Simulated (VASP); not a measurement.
Crystal: AlInAs2.

```xyz
4
Lattice="4.0194 0.0000 0.0000 0.0000 4.0194 0.0000 0.0000 0.0000 5.6842" Properties=species:S:1:pos:R:3 pbc="T T T"
Al    0.0000    0.0000    0.0000
As    0.0000    2.0097    1.4211
As    2.0097    0.0000    4.2632
In    2.0097    2.0097    2.8421
```

The cell was built by a generator and needn't be a form met in nature.

```yaml
Program: VASP 6.6.1
Task: relaxation of cell and atoms
Functional: PBE
Potentials_or_basis: VASP PAW PBE potentials, release 64 (Al, As, In_d)
Cutoff: 600 eV
k_mesh: 6 × 6 × 4
Occupations: fermi-dirac, width 0.02 eV
Spin: no spin polarisation
```

At the start: pressure 12.0 GPa; volume 22.96 Å³/atom.

Task: How do energy, volume and symmetry change on relaxing?

Result: Over 8 steps the energy falls by 165.2 meV/atom and the volume is 26.34 Å³/atom (+14.7 %); space group P-4m2 (No. 115, to 0.05 Å).

The path:
| step | energy change (eV) | largest force (eV/Å) | pressure (GPa) | volume (Å³) |
| --- | --- | --- | --- | --- |
| 1 | 0.0000 | 1.9622 | 12.03 | 91.83 |
| 2 | -0.4756 | 0.2191 | -4.50 | 116.69 |
| 3 | -0.6143 | 0.6362 | -0.82 | 107.33 |
| 4 | -0.6143 | 0.6547 | -0.64 | 107.00 |
| 5 | -0.6482 | 0.3566 | -0.17 | 105.84 |
| 6 | -0.6599 | 0.0404 | 0.40 | 104.66 |
| 7 | -0.6607 | 0.0204 | -0.15 | 105.65 |
| 8 | -0.6609 | 0.0024 | 0.00 | 105.35 |

Final structure:
```yaml
crystal:
  lattice:
    - [4.20549, 0.00000, 0.00000]
    - [0.00000, 4.20549, 0.00000]
    - [0.00000, 0.00000, 5.95637]
  atoms:
    - { symbol: Al, position: [0.00000, 0.00000, 0.00000] }
    - { symbol: As, position: [0.00000, 0.50000, 0.22811] }
    - { symbol: As, position: [0.50000, 0.00000, 0.77189] }
    - { symbol: In, position: [0.50000, 0.50000, 0.50000] }
```

Time and hardware: the PBE cell relaxation behind this (4 atoms in its input) took 2.5 min of wall time on one MPI rank of Intel Xeon 6975P-C (Granite Rapids). The command was `mpirun -np 1 vasp_std > vasp.out`. The host was shared, so the time is rough.
